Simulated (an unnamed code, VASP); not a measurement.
**Si48C47 (V_C) in two plane-wave programs**

Wanted: the spread between two codes on one cell, functional and k mesh. Of the first pair: The structure shown is the start of the unnamed-code relaxation below; VASP solves that cell, so the two are compared at the walk's first step.

Program: the unnamed code. Level of theory: plane waves, with VASP 6.6.1 beside it; r2SCAN. Results are calculated unless marked as measured.

## Step 1: Set-up

The cell holds 95 atoms: 48 Si and 47 C. Cell: a = 9.242 Å, b = 12.322 Å, c = 12.322 Å, α = 60.0°, β = 60.0°, γ = 60.0°. It derives from SiC (SiC (F-43m)). Nearest the centre at fractional (0.417, 0.562, 0.562): Si28 at 1.84 Å, Si43 at 1.85 Å, Si27 at 1.90 Å, Si31 at 1.92 Å, C78 at 3.03 Å, C59 at 3.06 Å, C89 at 3.07 Å, C74 at 3.07 Å. The cell carries charge −2.

## Step 2: unnamed code: relaxation, r2SCAN

The unnamed code runs on its PAW soft_1 files.

The two programs are compared at the cell with which this relaxation starts, whose forces are those of its first step.

input.yaml reads:

```yaml
crystal:
  lattice:
    - [0.0, 2.17829624, 2.17829624]
    - [2.17829624, 0.0, 2.17829624]
    - [2.17829624, 2.17829624, 0.0]
  atoms:
    - { symbol: Si, position: [0.0, 0.0, 0.0] }
    - { symbol: C, position: [0.25, 0.25, 0.25] }
  supercell: [3, 4, 4]
  defects: [{ vacancy: 53 }]
total_charge: -2
basis:
  ecutwfc: 500
  xc_grid: 2
hamiltonian:
  xc: r2scan
  pseudopotentials: { kind: paw, paw: { folder: soft_1 } }
kpoints:
  mp_grid: { grid: [1, 1, 1], shift: [0.25, 0.25, 0.25] }
magnetization:
  spin_polarized: true
  initial_magnetization: 2
  spin_locking: { lock_magnetization: hard }
scf:
  occupations: { method: fixed }
  max_iter: 100
output:
  forces: true
  charged_corrections: { epsilon: 7.06, static_epsilon: 10.43 }
relax:
  f_tol: 0.02
  max_steps: 80
  random_displacement: { amplitude: 0.05, seed: 7935 }
checkpoint:
  write: "../qm2_M2.relax.run"
  compress: false
  write_wavefunctions: true
  write_every: 100000
```

The run is started by

```bash
$ dft run input.yaml --threads 4 --pin off --max-ram 15073MiB --backend cpu --events-out ev --progress --plain --runs-dir out
```

Numbers of over 12 decimals in the logs are rounded to 6 here.

The program printed:

```text
Warning: This run holds its total moment fixed (magnetization.spin_locking.lock_magnetization: hard) and mixes its density by anderson or broyden (scf.mixing.algorithm, typed or taken by auto). Slabs with a fixed moment have converged under broyden above another state at the same moment, at the default mixing steps and at smaller ones, and under scf.lower_state_search: standard, light or off a state that such a mixer [...]
Engine: dft, aarch64-unknown-linux-gnu
Pseudopotentials: kind: paw
Pseudopotential: Si, paw, valence charge 4, recommended cutoff 500 eV (meta_gga), soft_1/Si.paw
Pseudopotential: C, paw, valence charge 4, recommended cutoff 500 eV (meta_gga), soft_1/C.paw
Functional definition: r2SCAN
  parameter k0 = 0.174
  parameter k1 = 0.065
  parameter a1 = 4.9479
  exchange = r2scan_x(k0 = k0, k1 = k1, a1 = a1)
  correlation = r2scan_c
Crystal: 95 atoms, lattice volume = 992.252 Å³
Basis set: ecut = 500 eV, 25191 PW (Γ), exchange–correlation on 144×180×180 points (8 copies of the dense FFT grid, shifted against one another)
Bands: 287, of which v1, the nominal top of the filled ones, is band 191 counted from 1 (190 counted from 0)
Symmetry: 1 space group operations
k-points: 1
Non-local potential: Si, projectors of the file, l = 0: 2, l = 1: 2, l = 2: 1
Non-local potential: C, projectors of the file, l = 0: 2, l = 1: 2, l = 2: 1
PAW form: soft (Blöchl's): semilocal exchange-correlation on the pseudo side does not see the compensation charge
PAW frozen core: Si, regenerated for the run's functional (the file was generated under x = pbe(κ = 0.804, μ = 0.219515), c = pbe(β = 0.066725))
PAW frozen core: C, regenerated for the run's functional (the file was generated under x = pbe(κ = 0.804, μ = 0.219515), c = pbe(β = 0.066725))
PAW one-centre angular grid: Si, 302 points (default); XC on 160 Gauss nodes
PAW one-centre angular grid: C, 302 points (default); XC on 219 of its mesh's 2255 points in the sphere
Initial density: superposition of atomic densities (chi_scale 0.1, normalization cell)
Starting moments: Σ|m| = 2 μB on 95 of 95 sites
Initial wavefunctions: pseudopotential atomic-orbital guess
Functional: x = r2scan, c = r2scan; τ floored in thin density (d = 2e-4 eV/Å³)
SCF iter   1: F=—  HF=-42562.045113 eV  |F-HF|=—  |Δ(HF+E_count)|=         —  Δρ=7.08e-2 (↑6.98e-2 ↓7.08e-2)  dr2=2.45e2  dr2_τ=6.55e0  dr2_m=8.39e-2  M=2.000 μB ∫|m|=2.001 μB  β_m=1.20  ethr=3.10e-3  ⟨swp⟩=5.0  Hψ=1976  notcnv=0  defer=184
preconditioner: auto → Resta (q_TF=auto, 2.327 Å⁻¹)  ε∞=3.9  [insulator: Δε(μ)=0.100 eV  Ē_g=13.595 eV  n_scr=206 (ndim 8)  ℏωp=23.0 eV  f_vac=0.000  ε∞_Penn≈3.9]
spin=Collinear: Resta preconditioning applied to the charge; magnetization (m = ρ↑ − ρ↓) channel mixes plain (no charge-response kernel on spin).
SCF iter   2: F=—  HF=-42514.929129 eV  |F-HF|=—  |Δ(HF+E_count)|=    4.71e1  Δρ=4.10e-2 (↑4.10e-2 ↓4.09e-2)  dr2=7.96e1  dr2_τ=3.25e-1  dr2_m=4.65e-3  M=2.000 μB ∫|m|=2.161 μB  β_m=1.20  ethr=3.10e-3  ⟨swp⟩=3.0  Hψ=988  notcnv=0  defer=187  κ⁻¹=1.0e0(r=1)
SCF iter   3: F=—  HF=-42499.853823 eV  |F-HF|=—  |Δ(HF+E_count)|=    1.51e1  Δρ=1.56e-2 (↑1.56e-2 ↓1.56e-2)  dr2=6.71e0  dr2_τ=2.96e-2  dr2_m=1.13e-3  M=2.000 μB ∫|m|=2.387 μB  β_m=1.20  ethr=3.10e-3  ⟨swp⟩=3.0  Hψ=988  notcnv=0  defer=187  κ⁻¹=6.1e-2(r=2)
SCF iter   4: F=—  HF=-42500.493006 eV  |F-HF|=—  |Δ(HF+E_count)|=   6.39e-1  Δρ=1.03e-2 (↑1.03e-2 ↓1.03e-2)  dr2=2.43e0  dr2_τ=1.28e-2  dr2_m=2.84e-4  M=2.000 μB ∫|m|=2.447 μB  β_m=1.20  ethr=1.76e-3  ⟨swp⟩=3.0  Hψ=845  notcnv=0  defer=188  κ⁻¹=3.7e-3(r=3)
SCF iter   5: F=—  HF=-42500.920606 eV  |F-HF|=—  |Δ(HF+E_count)|=   4.28e-1  Δρ=1.23e-3 (↑1.23e-3 ↓1.17e-3)  dr2=7.62e-2  dr2_τ=6.36e-4  dr2_m=7.62e-4  M=2.000 μB ∫|m|=2.427 μB  β_m=1.20  ethr=6.36e-4  ⟨swp⟩=3.5  Hψ=783  notcnv=0  defer=187  κ⁻¹=7.9e-5(r=4)
SCF iter   6: F=—  HF=-42500.922344 eV  |F-HF|=—  |Δ(HF+E_count)|=   1.74e-3  Δρ=7.43e-4 (↑7.43e-4 ↓7.10e-4)  dr2=2.49e-2  dr2_τ=1.07e-4  dr2_m=1.51e-4  M=2.000 μB ∫|m|=2.352 μB  β_m=1.20  ethr=1.99e-5  ⟨swp⟩=3.5  Hψ=786  notcnv=0  defer=188  κ⁻¹=6.9e-5(r=5)
SCF iter   7: F=—  HF=-42500.926130 eV  |F-HF|=—  |Δ(HF+E_count)|=   3.79e-3  Δρ=3.92e-4 (↑3.92e-4 ↓3.60e-4)  dr2=4.69e-3  dr2_τ=2.14e-5  dr2_m=6.20e-5  M=2.000 μB ∫|m|=2.313 μB  β_m=1.20  ethr=6.52e-6  ⟨swp⟩=3.5  Hψ=696  notcnv=0  defer=188  κ⁻¹=9.7e-6(r=6)
[...]
--- Relaxed structure (9 steps of the walk, 8 accepted, 0 SCFs on fresh bases) ---
  F+E_penalty+E_count = -42504.15347221 eV   max|allowed force component| = 7.147e-3 eV/Å
  atoms:
    - { symbol: Si, position: [-0.000207662, -3.805104054095812e-5, 4.228653751846652e-5] }
    - { symbol: C, position: [0.082708, 0.063282, 0.062269] }
    - { symbol: Si, position: [-0.00105302, 0.000502296, 0.249889] }
    - { symbol: C, position: [0.081702, 0.063570, 0.312411] }
    - { symbol: Si, position: [-0.00317389, 0.00164263, 0.500011] }
    - { symbol: C, position: [0.084253, 0.060679, 0.563030] }
    - { symbol: Si, position: [0.000813801, -0.00130512, 0.750388] }
    - { symbol: C, position: [0.083102, 0.062627, 0.812751] }
    - { symbol: Si, position: [0.00063528, 0.250859, -0.000790088] }
    - { symbol: C, position: [0.083834, 0.313121, 0.062075] }
    - { symbol: Si, position: [-0.000560743, 0.250898, 0.249744] }
    - { symbol: C, position: [0.082503, 0.312381, 0.313549] }
    - { symbol: Si, position: [0.00227075, 0.247998, 0.500909] }
    - { symbol: C, position: [0.083694, 0.312750, 0.562808] }
    - { symbol: Si, position: [0.00097933, 0.250261, 0.749989] }
    - { symbol: C, position: [0.084113, 0.313490, 0.812076] }
    - { symbol: Si, position: [0.00488764, 0.500387, -0.00368424] }
    - { symbol: C, position: [0.081932, 0.561982, 0.064365] }
    - { symbol: Si, position: [-0.00534352, 0.499949, 0.253874] }
    - { symbol: C, position: [0.081782, 0.562675, 0.312974] }
    - { symbol: Si, position: [-0.000355383, 0.500168, 0.500406] }
    - { symbol: C, position: [0.080670, 0.564437, 0.561410] }
    - { symbol: Si, position: [0.00414126, 0.501157, 0.747963] }
    - { symbol: C, position: [0.093827, 0.562302, 0.806794] }
    - { symbol: Si, position: [-0.000801084, 0.749213, 0.000773864] }
    - { symbol: C, position: [0.082339, 0.812623, 0.062807] }
    - { symbol: Si, position: [-0.00167048, 0.749855, 0.250420] }
    - { symbol: C, position: [0.081340, 0.813365, 0.312246] }
    - { symbol: Si, position: [-0.00481538, 0.751077, 0.500238] }
    - { symbol: C, position: [0.072580, 0.817080, 0.562889] }
    - { symbol: Si, position: [0.001116, 0.749532, 0.748886] }
    - { symbol: C, position: [0.083254, 0.811644, 0.813180] }
    - { symbol: Si, position: [0.333337, 0.00124956, -0.00134837] }
    - { symbol: C, position: [0.416071, 0.062786, 0.062774] }
    - { symbol: Si, position: [0.332099, -0.000832383, 0.251186] }
    - { symbol: C, position: [0.415648, 0.062018, 0.313152] }
    - { symbol: Si, position: [0.333497, -0.00378225, 0.500387] }
    - { symbol: C, position: [0.414792, 0.063430, 0.562230] }
    - { symbol: Si, position: [0.333506, 0.00077471, 0.749349] }
    - { symbol: C, position: [0.416204, 0.064567, 0.811371] }
    - { symbol: Si, position: [0.333924, 0.251179, -0.00101634] }
    - { symbol: C, position: [0.416555, 0.312285, 0.063620] }
    - { symbol: Si, position: [0.332743, 0.249613, 0.250951] }
    - { symbol: C, position: [0.415936, 0.313164, 0.312780] }
    - { symbol: Si, position: [0.333089, 0.252769, 0.500302] }
    - { symbol: C, position: [0.415375, 0.319713, 0.561481] }
    - { symbol: Si, position: [0.334557, 0.253006, 0.748213] }
    - { symbol: C, position: [0.419188, 0.312806, 0.811818] }
[...]
- { symbol: Si, position: [0.667685, 0.500571, 0.000153673] }
    - { symbol: C, position: [0.752770, 0.562834, 0.061848] }
    - { symbol: Si, position: [0.665583, 0.500986, 0.250969] }
    - { symbol: C, position: [0.741977, 0.561611, 0.320310] }
    - { symbol: Si, position: [0.652689, 0.491787, 0.518838] }
    - { symbol: C, position: [0.751467, 0.561459, 0.564689] }
    - { symbol: Si, position: [0.669303, 0.500178, 0.751261] }
    - { symbol: C, position: [0.752845, 0.562930, 0.813287] }
    - { symbol: Si, position: [0.666692, 0.750075, -7.124831016724897e-5] }
    - { symbol: C, position: [0.748691, 0.811370, 0.064722] }
    - { symbol: Si, position: [0.663467, 0.748251, 0.253294] }
    - { symbol: C, position: [0.748039, 0.812109, 0.313658] }
    - { symbol: Si, position: [0.663769, 0.747838, 0.501349] }
    - { symbol: C, position: [0.745322, 0.813450, 0.562777] }
    - { symbol: Si, position: [0.666396, 0.750223, 0.750011] }
    - { symbol: C, position: [0.749687, 0.812606, 0.812871] }
```

Wall time 7.3 min (4 threads of Arm Neoverse V2, shared host); peak memory 4.3 GiB.

The column dr2 measures how far the density is from self-consistency, as an energy; F and HF (Harris–Foulkes) agree once it is small.

## Step 3: VASP: single point, r2SCAN, start cell, pair 1

The same cell, functional and mesh now go to VASP, with its own data sets.

Lines of VASP's logs that name or quote its potential files are left out.

INCAR reads:

```
SYSTEM = Si48C47
PREC = Accurate
ENCUT = 580
EDIFF = 1E-06
NELM = 200
ISMEAR = 0
SIGMA = 0.01
LREAL = Auto
ALGO = Normal
METAGGA = R2SCAN
LASPH = .TRUE.
NELECT = 382
NBANDS = 264
ISPIN = 2
MAGMOM = 0 0 0 0 0 0 0 0 0.01 0.01 0 0 0 0 0 0 0 0 0.01 0 0 0 0.01 0 0.01 0.01 0.04 0.04 0 0 0.03 0 0 0 0 0 0 0 0 0 0 0 0.03 0 0 0 0 0 0 0 0 0 0 0 0 0 0.01 0 0 0.02 0 0 0.01 0 0 0 0.01 0 0 0 0.03 0 0.01 0.02 0.02 0 0 0.03 0 0 0 0 0 0 -0 0.01 0 0 0.02 0 0 0 0 0 0
LORBIT = 11
LWAVE = .FALSE.
LCHARG = .FALSE.
ISIF = 2
ISYM = 0
NUPDOWN = 2
GGA_COMPAT = .FALSE.
LMIXTAU = .TRUE.
NCORE = 2
```

POSCAR reads:

```
Si48C47
1.0
    0.0000000000      6.5348887282      6.5348887282
    8.7131849710      0.0000000000      8.7131849710
    8.7131849710      8.7131849710      0.0000000000
Si C
48 47
Direct
    0.0010111113      0.9984800621      0.9965237166
    0.9980402115      0.9982335965      0.2549656650
    0.0050520371      0.9958325802      0.5009420223
[... 3 atom lines left out ...]
    0.0006537984      0.2525710756      0.4951987722
[... 1 atom line left out ...]
    0.9973476212      0.5007513343      0.9969013627
    0.9942273692      0.5027578910      0.2491510862
    0.0021773898      0.4978761514      0.4966654575
    0.9985573588      0.5008427475      0.7540578470
[... 2 atom lines left out ...]
    0.9954766636      0.7542959919      0.5006789727
    0.9941021949      0.7530597046      0.7519212001
[... 1 atom line left out ...]
    0.3342602439      0.0034257852      0.2504112454
    0.3268932477      0.0008521568      0.5026825454
[... 1 atom line left out ...]
    0.3333035329      0.2466837910      0.0045292852
[... 1 atom line left out ...]
    0.3350963713      0.2475356035      0.5040678598
    0.3284235722      0.2530863866      0.7524964203
    0.3397339407      0.4978452213      0.9996104180
    0.3335807373      0.5027445205      0.2452891804
    0.3349340886      0.5023673909      0.4950920948
    0.3335900718      0.5031501127      0.7453805952
[... 1 atom line left out ...]
    0.3359002106      0.7450392160      0.2515758023
    0.3274782615      0.7535400685      0.4998125272
    0.3351998161      0.7474475202      0.7471273159
[... 6 atom lines left out ...]
    0.6601784176      0.2525610907      0.5010225898
    0.6606065045      0.2526335671      0.7522802536
[... 1 atom line left out ...]
    0.6727273689      0.4997017181      0.2466196353
    0.6615785180      0.5027528986      0.4982707259
    0.6698988586      0.5014361011      0.7510312844
[... 1 atom line left out ...]
    0.6725209384      0.7503440501      0.2487104896
    0.6726310398      0.7504385620      0.4969681023
[... 8 atom lines left out ...]
    0.0803208014      0.3090800332      0.8153267173
[... 2 atom lines left out ...]
    0.0826503744      0.5634514837      0.5662594122
    0.0783044702      0.5640808747      0.8109680930
[... 1 atom line left out ...]
    0.0826704972      0.8163812112      0.3132464775
    0.0796461151      0.8105342103      0.5671266611
    0.0804696181      0.8114711238      0.8174209573
[... 6 atom lines left out ...]
    0.4157027936      0.3153993068      0.5581229500
    0.4207758715      0.3097368539      0.8151465306
[... 1 atom line left out ...]
    0.4165467253      0.5671113969      0.3110863030
    0.4117783197      0.5653937701      0.8152117192
[... 1 atom line left out ...]
    0.4102571767      0.8142511635      0.3150490904
    0.4161911722      0.8084327400      0.5629127600
[... 6 atom lines left out ...]
    0.7443124439      0.3160326573      0.3118703447
    0.7565550395      0.3106331392      0.5604161987
    0.7497555358      0.3078868415      0.8146627236
[... 1 atom line left out ...]
    0.7508929691      0.5634853405      0.3155545313
    0.7502234091      0.5578991512      0.5656929718
[... 2 atom lines left out ...]
    0.7539655540      0.8144564845      0.3120472031
[... 1 atom line left out ...]
    0.7471026980      0.8090367671      0.8149117715
```

KPOINTS reads:

```
Points of the shifted mesh
1
Reciprocal
 0.2500000000  0.2500000000  0.2500000000 1
```

Potentials, in the order of the species: Si and C (PBE family, release 64).

The run is started by

```bash
$ mpirun -np 8 vasp_std
```

The program printed:

```text
[banner, memory and clock lines left out]
running    8 mpi-ranks, on    1 nodes
[...]
|                                                                             |
|               ----> ADVICE to this user running VASP <----                  |
|                                                                             |
|     You enforced a specific xc type in the INCAR file but a different       |
|     [... a line on the potential file left out ...]
|     I HOPE YOU KNOW WHAT YOU ARE DOING!                                     |
|                                                                             |

 LDA part: xc-table for (None), standard interpolation
 POSCAR, INCAR and KPOINTS ok, starting setup
[...]
entering main loop
       N       E                     dE             d eps       ncg     rms          rms(c)
DAV:   1     0.107148414622E+04    0.10715E+04   -0.19152E+05  1056   0.147E+03
DAV:   2    -0.886959661361E+03   -0.19584E+04   -0.18419E+04  1280   0.252E+02
DAV:   3    -0.102994607464E+04   -0.14299E+03   -0.14114E+03  1296   0.623E+01
DAV:   4    -0.103318860475E+04   -0.32425E+01   -0.32254E+01  1288   0.102E+01
DAV:   5    -0.103327184636E+04   -0.83242E-01   -0.83117E-01  1288   0.155E+00BRMIX: very serious problems
 the old and the new charge density differ
 old charge density:   380.00000 new  382.00000
    0.633E+01
DAV:   6    -0.933414798829E+03    0.99857E+02   -0.26411E+02  1168   0.235E+01    0.358E+01
DAV:   7    -0.882858909750E+03    0.50556E+02   -0.19103E+01  1200   0.832E+00    0.146E+01
DAV:   8    -0.891497013655E+03   -0.86381E+01   -0.13456E+01  1168   0.765E+00    0.837E+00
DAV:   9    -0.884707889759E+03    0.67891E+01   -0.38912E+00  1136   0.487E+00    0.396E+00
[...]
DAV:  21    -0.889261608064E+03   -0.17949E-05   -0.55469E-06  1128   0.510E-03    0.785E-03
DAV:  22    -0.889261606935E+03    0.11292E-05   -0.72265E-07   640   0.197E-03    0.441E-03
DAV:  23    -0.889261607437E+03   -0.50196E-06   -0.11161E-06   704   0.213E-03
   1 F= -.88926161E+03 E0= -.88926161E+03  d E =-.919457E-28  mag=     2.0000
```

Hardware: 8 MPI ranks of AMD EPYC 7R43 (Zen 3), shared host.

OUTCAR, selected parts (step 3):

```text
  FREE ENERGIE OF THE ION-ELECTRON SYSTEM (eV)
  ---------------------------------------------------
  free  energy   TOTEN  =      -889.2616074365 eV

  energy  without entropy=     -889.2616074365  energy(sigma->0) =     -889.26160744

 magnetization (x)
# of ion       s       p       d       tot
------------------------------------------
    1       -0.000  -0.001   0.000  -0.001
    2       -0.000  -0.000   0.000  -0.001
    3        0.002   0.004   0.000   0.007
    4       -0.000  -0.001   0.000  -0.001
    5        0.000  -0.000   0.000  -0.000
    6        0.000  -0.000   0.000  -0.000
    7        0.002   0.005   0.000   0.006
    8        0.000  -0.000   0.000  -0.000
    9        0.002   0.004   0.000   0.006
   10        0.002   0.004   0.000   0.006
   11        0.004   0.007   0.000   0.011
   12       -0.000  -0.001   0.000  -0.001
   13       -0.000  -0.000   0.000  -0.000
[...]
--------------------------------------------------
tot          0.236   0.697   0.000   0.933
```

The run ends at a pressure of 3.69 GPa, with forces up to 2.3 eV/Å.

## Step 4: Comparison

Known differences besides the potentials themselves: VASP starts from the moments at which the unnamed code ended; VASP keeps PBE cores, the unnamed code makes them for the functional; fixed occupations in the unnamed code, narrow Gaussian smearing in VASP; the cutoff is 500 eV in the unnamed code and 580 eV in VASP (PREC = Accurate, projectors in real space). Total energies have different zeros and are not compared.

Forces on 10 of the 95 atoms, those with the largest forces and the largest differences (eV/Å; atoms numbered as in POSCAR):

```tsv
atom	unnamed code x, y, z	VASP x, y, z
Si5	-2.040, 1.092, 0.186	-2.030, 1.085, 0.188
Si14	-0.502, 1.328, 1.525	-0.498, 1.322, 1.517
Si28	0.338, 0.627, 0.467	0.307, 0.621, 0.436
Si30	1.439, -1.002, 0.950	1.435, -0.985, 0.956
Si31	-0.437, 0.173, -0.895	-0.465, 0.185, -0.862
Si40	-1.922, 0.494, 0.679	-1.911, 0.482, 0.670
Si43	-0.002, 1.181, -1.621	0.009, 1.145, -1.609
Si48	-1.013, -0.978, -1.473	-1.008, -0.972, -1.468
C54	0.606, -1.368, 1.227	0.607, -1.361, 1.226
C77	-0.987, 0.503, 1.101	-0.983, 0.469, 1.126
```

The forces differ by 8.9 meV/Å r.m.s., which is 1.1 % of the r.m.s. force of 0.818 eV/Å (both taken over all components). Moments aren't recorded for both runs of this pair, so they may hold unlike magnetic states. The cell carries a charge of -2 e against a uniform background, so its pressure also hangs on how the neutralising background is counted, and in a defect's cell a gap may be the spacing between its levels.

## Step 5: unnamed code: relaxation, r2SCAN

This run makes the geometry at which the two programs are then compared.

The structure compared here is the end of the unnamed-code relaxation.

This is the run of step 2 again, met here at its other cell.

(Part 1 of 2 ends here.)

[Lines on the potential files, build, host, timing and source positions are cut from VASP's logs without a mark.]

[Logs are printed without paths, hosts, clocks, repeated set-up lines and the standing remarks that a program may print on its own settings, such as how far it seeks lower states.]

[Hosts, paths, dates, database ids (printed as entryN), source tags and the programs' standing remarks are cut or masked in the printed files.]

[VASP runs that did not converge can be left out without a line of their own.]
